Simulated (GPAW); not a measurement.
# CuO (P4_2/mmc) in GPAW: single point with PBE

Aim: the single point of CuO with PBE.

All numbers are computed with GPAW 26.7.0; they aren't measurements. Logs are shortened: lines on timing, memory, paths and dates and some standing lists are left out, and cuts for length are marked. The log counts tension as positive stress, the text compression.

## Step 1: The structure

Symmetry: P4_2/mmc, No. 131, tetragonal system. Conventional cell: a = 3.422 Å, b = 3.422 Å, c = 4.260 Å, α = 90.00°, β = 90.00°, γ = 90.00°. Cu (site symmetry mmm) has 4 O at 2.02 Å as nearest neighbours. O (site symmetry -4m2) has 4 Cu at 2.02 Å and 2 O at 2.13 Å as nearest neighbours.

Measurements of this composition are mostly on another form, of space group No. 15.

## Step 2: Single point, PBE

run.py reads:

```python
from ase.dft.bandgap import bandgap
from ase.io import read, write
from ase.units import GPa
from gpaw import GPAW, PW

atoms = read('CuO.xyz')

calc = GPAW(mode=PW(550),
            xc='PBE',
            kpts={'size': (6, 6, 5), 'gamma': True},
            occupations={'name': 'fermi-dirac', 'width': 0.05},
            nbands=33,
            maxiter=120,
            txt='gpaw.txt')
atoms.calc = calc
energy = atoms.get_potential_energy()
forces = atoms.get_forces()
stress = atoms.get_stress()
calc.write('gs.gpw')
write('result.traj', atoms)
print(f'Energy: {energy:.6f} eV')
print('Forces (eV/A):')
print(forces.round(4))
print('Stress (GPa):', (stress / GPa).round(3))
print('Fermi level:', round(calc.get_fermi_level(), 4), 'eV')
print(f'Gap: {bandgap(calc)[0]:.4f} eV, direct: {bandgap(calc, direct=True)[0]:.4f} eV')
```

CuO.xyz reads:

```xyz
4
Lattice="3.4220509700 0.0000000000 0.0000000000 0.0000000000 3.4220509700 0.0000000000 0.0000000000 0.0000000000 4.2604614800" Properties=species:S:1:pos:R:3 pbc="T T T"
Cu     0.0000000000      1.7110254850      0.0000000000
Cu     1.7110254850      0.0000000000      2.1302307400
O      0.0000000000      0.0000000000      1.0651153700
O      0.0000000000      0.0000000000      3.1953461100
```

Potentials or basis: GPAW PAW data sets (gpaw-data 1.2.1), pw.

Command:

```bash
> OMP_NUM_THREADS=1 python run.py
```

gpaw.txt:

```text
__  _  _
 | _ |_)|_||  |
 |__||  | ||/\| - 26.7.0

Input parameters:
  mode=PW(ecut=550.0),
  kpts=MonkhorstPack(size=(6, 6, 5), gamma=True),
  maxiter=120,
  nbands=33,
  occupations=Occupations(name='fermi-dirac', width=0.05),
  xc=XC(name='PBE')

Diagonalizing LCAO Hamiltonian
Converting LCAO to pw mode
   .-------.
  /|       |
 * |       |
 O |       |
 | |       |
 | .-Cu----.
 OCu      /
 *-------*

Atoms  # Å, Bohr magnetons
|   | symbol |        x |        y |        z |    initial magnetic moments |
|---|--------|----------|----------|----------|-----------------------------|
| 0 |     Cu | 0.000000 | 1.711025 | 0.000000 | ( 0.0000,  0.0000,  0.0000) |
| 1 |     Cu | 1.711025 | 0.000000 | 2.130231 | ( 0.0000,  0.0000,  0.0000) |
| 2 |      O | 0.000000 | 0.000000 | 1.065115 | ( 0.0000,  0.0000,  0.0000) |
| 3 |      O | 0.000000 | 0.000000 | 3.195346 | ( 0.0000,  0.0000,  0.0000) |

Unit cell  # Å
| periodic |        x |        y |        z |  lengths |    angles |
|----------|----------|----------|----------|----------|-----------|
|      yes | 3.422051 | 0.000000 | 0.000000 | 3.422051 | 90.000000 |
|      yes | 0.000000 | 3.422051 | 0.000000 | 3.422051 | 90.000000 |
|      yes | 0.000000 | 0.000000 | 4.260461 | 4.260461 | 90.000000 |

Number of symmetries: 8
Symmetry operations  # r_c * U_cc + t_c -> r_c
|   | kind |            matrix            |
|---|------|------------------------------|
| 0 |  E   |  1, 0, 0,  0, 1, 0,  0, 0, 1 |
| 1 |  σ   |  1, 0, 0,  0, 1, 0,  0, 0,-1 |
| 2 |  σ   |  1, 0, 0,  0,-1, 0,  0, 0, 1 |
| 3 |  C2  |  1, 0, 0,  0,-1, 0,  0, 0,-1 |
| 4 |  σ   | -1, 0, 0,  0, 1, 0,  0, 0, 1 |
| 5 |  C2  | -1, 0, 0,  0, 1, 0,  0, 0,-1 |
| 6 |  C2  | -1, 0, 0,  0,-1, 0,  0, 0, 1 |
| 7 |  i   | -1, 0, 0,  0,-1, 0,  0, 0,-1 |

BZ-sampling:
  Number of BZ points: 180
  Number of IBZ points: 48

  Monkhorst-Pack size: [6, 6, 5]
  Monkhorst-Pack shift: [0.08333333333333333, 0.08333333333333333, 0.0]

K-points  # in reciprocal-cell coordinates
|     |                                coordinates |     weight |
|-----|--------------------------------------------|------------|
|   0 | (  0.00000000,   0.00000000,   0.00000000) | 0.00555556 |
|   1 | (  0.00000000,   0.00000000,   0.20000000) | 0.01111111 |
|   2 | (  0.00000000,   0.00000000,   0.40000000) | 0.01111111 |
|   3 | (  0.00000000,   0.16666667,   0.00000000) | 0.01111111 |
|   4 | (  0.00000000,   0.16666667,   0.20000000) | 0.02222222 |
|   5 | (  0.00000000,   0.16666667,   0.40000000) | 0.02222222 |
|   6 | (  0.00000000,   0.33333333,   0.00000000) | 0.01111111 |
|   7 | (  0.00000000,   0.33333333,   0.20000000) | 0.02222222 |
|   8 | (  0.00000000,   0.33333333,   0.40000000) | 0.02222222 |
|   9 | (  0.00000000,   0.50000000,   0.00000000) | 0.00555556 |
| ... |                                            |            |
|  47 | (  0.50000000,   0.50000000,   0.40000000) | 0.01111111 |

Plane wave coefficients: 1497
Cutoff: 550.0 eV

Spin-components: 1 (collinear spins)
Bands:           33
Projectors:      22
Spin-degeneracy: 2
Datatype:        complex128

Parallelization:
  kpt:    1
  domain: 1
  band:   1

Density:
  Valence electrons: 34.0
  Components: 1
  Grid points: [20 20 24]
  Charge: 0.0  # |e|

Potential:
  Grid points: [20 20 24]

species:
  Cu:
    name:    Copper
    Z:       29.0
    valence: 11
    core:    18
    charge:  0.0  # [|e|]
    compensation charges:
      type: gauss
      rc: 0.33  # [Å]
      lmax: 2
    cutoffs:
      filter: 2.06  # [Å]
      core: 2.43  # [Å]
    projectors
    | kind |    occ | energy [eV] | rcut [Å] |
    |------|--------|-------------|----------|
    |   4s |  1.000 |      -4.609 |    1.164 |
    |   4p |  0.000 |      -0.698 |    1.164 |
    |   3d | 10.000 |      -5.039 |    1.058 |
    |    s |        |      22.603 |    1.164 |
    |    p |        |      26.513 |    1.164 |
    |    d |        |      22.172 |    1.058 |

    Using partial waves for Cu as LCAO basis

  O:
    name:    Oxygen
    Z:       8.0
    valence: 6
    core:    2
    charge:  0.0  # [|e|]
    compensation charges:
      type: gauss
      rc: 0.21  # [Å]
      lmax: 2
    cutoffs:
      filter: 1.17  # [Å]
      core: 0.83  # [Å]
    projectors
    | kind |    occ | energy [eV] | rcut [Å] |
    |------|--------|-------------|----------|
    |   2s |  2.000 |     -23.961 |    0.688 |
    |   2p |  4.000 |      -9.029 |    0.598 |
    |    s |        |       3.251 |    0.688 |
    |    p |        |      18.182 |    0.598 |
    |    d |        |       0.000 |    0.619 |

    Using partial waves for O as LCAO basis

Reference energy: -94124.608285  # eV

eigensolver:
  PPCG
  Converge bands: occupied
  niter=2

density mixing:
  MSR1-Mixer
  Pratt-step length: 0.05
  Maximum mixing coefficient: 0.75
  Old densities: 10
  SVD Regularization: 0.005
  Good broyden scale: 1.0
  Trust region scale: 1.0
  Backstep threshold: 4.0
  History deletion threshold: 6.0
  Fourier metric: weight=20.0, sigma=0.015

occupation numbers:
  Fermi-Dirac:
    width: 0.0500  # eV

poisson solver:
  ecut: 4400.0  # eV

xc functional:
  name: PBE with 2 nearest neighbor stencil

convergence criteria:
- Maximum [total energy] change in last 3 cyles: 0.0005 eV / valence electron
- Maximum integral of absolute [dens]ity change: 0.0001 electrons / valence electron
- Maximum integral of absolute [eigenst]ate change: 4e-08 eV^2 / valence electron
maximum number of iterations: 120

SCF iterations
|iter     | |      energy | eigst |  dens |
|---------|-|-------------|-------|-------|
|iter:   1| |  -24.757001 | -0.15 |       |
|iter:   2| |  -21.463673 | -1.87 | -0.84 |
|iter:   3| |  -18.438791 | -1.28 | -0.96 |
|iter:   4| |  -18.184489 | -2.58 | -1.42 |
|iter:   5| |  -18.146467 | -2.99 | -1.71 |
|iter:   6| |  -18.175554 | -3.46 | -2.32 |
|iter:   7| |  -18.142130 | -3.69 | -2.00 |
|iter:   8| |  -18.141942 | -5.47 | -2.82 |
|iter:   9| |  -18.141937c| -5.61 | -3.08 |
|iter:  10| |  -18.141937c| -7.28 | -3.92 |
|iter:  11| |  -18.141938c| -8.26c| -4.44c|

Converged in 11 steps
Energy contributions relative to reference atoms: (reference = -94124.608285)

Energy contributions:
  Kinetic:          -5.811195
  Coulomb:          -0.294444
  Zero:              0.270873
  External:          0.000000
  Xc:              -12.298001
  Entropy:          -0.018342
  Spinorbit:         0.000000
  ----------------------------
  Free energy:     -18.151109
  Extrapolated:    -18.141938

dipole moment: (-26.691112, -26.691114, -9.184268)  # |e|*Ang

Fermi level: 4.643
Eigenvalues  # (at kpt = [0.000, 0.000, 0.000])
| band index |      eig [eV] | occ [0-2] |
|------------|---------------|-----------|
|          0 |       -15.416 |     2.000 |
|        ... |               |           |
|          7 |         1.043 |     2.000 |
|          8 |         1.902 |     2.000 |
|          9 |         2.159 |     2.000 |
|         10 |         2.339 |     2.000 |
|         11 |         2.446 |     2.000 |
|         12 |         2.446 |     2.000 |
[... 8 lines left out ...]
|         21 |        14.315 |     0.000 |
|         22 |        15.888 |     0.000 |
|        ... |               |           |
|         32 |        28.124 |     0.000 |

No gap
No difference between direct/indirect transitions

Forces  # eV/Ang
|       x |       y |        z |
|---------|---------|----------|
| 0.00000 | 0.00000 |  0.00000 |  # Cu   0
| 0.00000 | 0.00000 |  0.00000 |  # Cu   1
| 0.00000 | 0.00000 | -0.00007 |  # O    2
| 0.00000 | 0.00000 |  0.00007 |  # O    3

Stress tensor  # eV/Ang^3
|        x |        y |         z |
|----------|----------|-----------|
| 0.125567 | 0.000000 |  0.000000 |
| 0.000000 | 0.125571 |  0.000000 |
| 0.000000 | 0.000000 | -0.096307 |

# Writing to gs.gpw (mode='')
```

It took 47 s on 1 thread of Arm Neoverse V1, shared host; peak memory 0.19 GiB.

These settings aren't checked as converged: the numbers below hold their error.

What came out:

- Free energy: -18.1511 eV
- Pressure: -8.3 GPa
- Band gap on the k mesh: none (metal or under the smearing width)

Caveat: with this Cu data set, volumes or pressures lay over 1.5 % or 2 GPa off other programs in two to four cells of ten; the cutoff is short for stress and forces, so pressures can be off by a GPa or more; the run has no spin polarisation; semilocal functionals often make such compounds metallic where correlation or magnetic order opens a gap, which also shifts bond lengths.
